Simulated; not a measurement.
BiPt in the rocksalt structure

The computed numbers are results of r²SCAN, scalar-relativistic (no spin polarisation) in a plane-wave PAW code at 500 eV, 10×10×10 k-mesh, Gaussian smearing of 0.05 eV. The datasets are the program's generated set soft_2.

```
Pt Bi
1.0
     0.00000    2.84363    2.84363
     2.84363    0.00000    2.84363
     2.84363    2.84363    0.00000
Pt Bi
1 1
Direct
  0.50000 0.50000 0.50000
  0.00000 0.00000 0.00000
```

The start was a prototype's sites filled with these elements. The Crystallography Open Database lists the compound in space group P63/mmc, so this is a trial structure.

Cell and atoms are those of this level's equilibrium.

The cell has space group Fm-3m (read at 0.01 Å). In it the stress is -0.03, -0.03, -0.03, 0.00, 0.00, 0.00 GPa and the largest force component 0.000 eV/Å. Each change below starts from this cell, without further relaxation. Stress is in GPa, positive in compression, in the order xx, yy, zz, yz, xz, xy; energies are counted from the cell above and are free energies with the smearing's entropy, which match forces and stress in a metal.

One atom was moved along a Cartesian axis, and these forces appeared. Which atom, and about how far?
| atom | Fx (eV/Å) | Fy | Fz |
| --- | --- | --- | --- |
| Pt1 | 0.000 | -0.063 | 0.000 |
| Bi2 | 0.000 | 0.063 | 0.000 |

Atom 1 (Pt) is moved by 0.02 Å along y; the energy changes by 0.6 meV per cell. Moving the other atom the opposite way is the same thing.

What stress follows from an engineering strain of 2 % in zz, atoms carried along?

-1.13, -1.13, -3.60, 0.00, 0.00, 0.00 GPa; the energy changes by 10.7 meV per cell.
The change of the stress over the strain gives a clamped-atom stiffness of about 179 GPa for this component, a secant value that lies under the elastic constant in tension and over it in compression, by several per cent for each per cent of strain.
In a harmonic crystal the energy would rise by V(½Cε² − σ₀ε), with σ₀ the stress of the unstrained cell, = 10.4 meV, which matches.

All atoms and the cell are disturbed at random:
```xyz
2
Lattice="0.0053 2.8297 2.8860 2.7979 0.0400 2.8513 2.8231 2.8202 0.0148" Properties=species:S:1:pos:R:3 pbc="T T T"
Pt    2.7806    2.8629    2.8744
Bi    0.0326   -0.0180    0.0017
```
Give the energy change, the stress and the forces.

24.7 meV per cell; stress 4.02, 3.78, 0.24, -0.15, 0.04, -0.17 GPa.
| atom | Fx (eV/Å) | Fy | Fz |
| --- | --- | --- | --- |
| Pt1 | 0.285 | -0.159 | 0.012 |
| Bi2 | -0.285 | 0.159 | -0.012 |

Spin–orbit coupling, which matters for such heavy elements, is left out.

Time and hardware: 4 timed runs behind this (r2SCAN single point; inputs of 2 atoms) needed 5.6 to 34 s of wall time each, on 2 threads of Arm Neoverse V2. Launch command: `dft run input.yaml --threads 2 --pin off --max-ram 2662MiB --backend cpu --events-out ev --progress --plain --runs-dir out`. The hosts were shared, so the times are rough. The program was a development build.
